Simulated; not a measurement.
# RbCl (CsCl-type structure), explained

Computed with an electronic-structure code (plane waves, PAW, 420 eV cutoff): PBEsol, scalar-relativistic, no spin polarisation, 8×8×8 k-mesh, Gaussian smearing of 0.05 eV; PAW files: the program's generated set soft_2.

The compound is reported in the structure type of the start.

The relaxed structure (symmetry read at 0.01 Å). It takes space group Pm-3m (No. 221, cubic). Conventional cell: a = 3.885 Å, b = 3.885 Å, c = 3.885 Å, α = 90.00°, β = 90.00°, γ = 90.00°. Around Rb (site symmetry m-3m) lie 8 Cl at 3.36 Å. Around Cl (site symmetry m-3m) lie 8 Rb at 3.36 Å. (Shells end 15 % past the nearest neighbour.)

Results at this level of theory:

```
Volume                                                : 29.33 Å³/atom
Band gap                                              : 4.95 eV
Smallest direct gap                                   : 5.03 eV
Formation energy from the elements (0 K, uncorrected) : -1.96 eV/atom
Bulk modulus (Birch–Murnaghan)                        : 20 GPa
Pressure derivative B0′                               : 5.1
Shear modulus (Hill)                                  : 11.6 GPa
Young's modulus                                       : 29 GPa
Poisson's ratio                                       : 0.26
Elastically stable                                    : yes
```

Question: Should it be a metal or an insulator?

Answer: Formal charges Rb⁺, Cl⁻ balance and leave closed shells on every ion, so a band insulator is expected, and the gap is 4.95 eV.

It is indirect: 4.95 eV, against 5.03 eV for the smallest direct gap. Within 0.6 eV of the edges the projected states are 99 % Cl 3p at the top of the valence band and 77 % Rb 5s at the bottom of the conduction band. Crossing the gap moves an electron from the anion's filled p shell to the metal's empty orbitals, as in ionic insulators.

Shannon's ionic radii give a check on the bond lengths: Rb⁺ with 8 neighbours 1.61 Å + Cl⁻ 1.81 Å (six-fold value) = 3.42 Å against a computed mean of 3.36 Å. Sums and bonds agree within 3 %, so ion sizes set the bond lengths.

Question: How stiff is it, in energy terms?

Answer: B0·V0 = 20.1 GPa × 29.37 Å³ = 3.68 eV/atom sets the scale: near the minimum ΔE ≈ ½ B0 V0 x², with x = V/V0 − 1, and a pressure of 0.20 GPa squeezes the volume by about 1 %. At the ends of the curve: x = −4.1 % predicts 3.1 meV/atom and the run gives 3.4; x = +3.9 % predicts 2.7 meV/atom and the run gives 2.5. The lopsidedness is anharmonic: atoms resist being pushed together more than being pulled apart.

Question: Which Debye temperature follows from the elastic moduli?

Answer: K = 20 GPa and G = 11.6 GPa (Hill). With a density of 3.423 g/cm³ (mean mass 60.5 u, 29.33 Å³/atom), K = 20.22 and G = 11.61 GPa from the unrounded constants, v_l = √((K + 4G/3)/ρ) = 3230 m/s and v_t = √(G/ρ) = 1840 m/s. The mean [(1/v_l³ + 2/v_t³)/3]^(−1/3) is 2050 m/s, and θ_D = (ħ/k_B)(6π²/V)^(1/3) v_m ≈ 200 K, with V the volume an atom.

Kohn–Sham gaps of semilocal functionals lie under measured ones, often by a third or more.

Wall times with 2 atoms in the input, where recorded: PBEsol single point (5 runs), 0.68 to 2.4 s each; PBEsol elastic-constant run, 5.1 s. They ran on 4 threads (processor not recorded). Each time covers all that its run computed. The program was a development build.
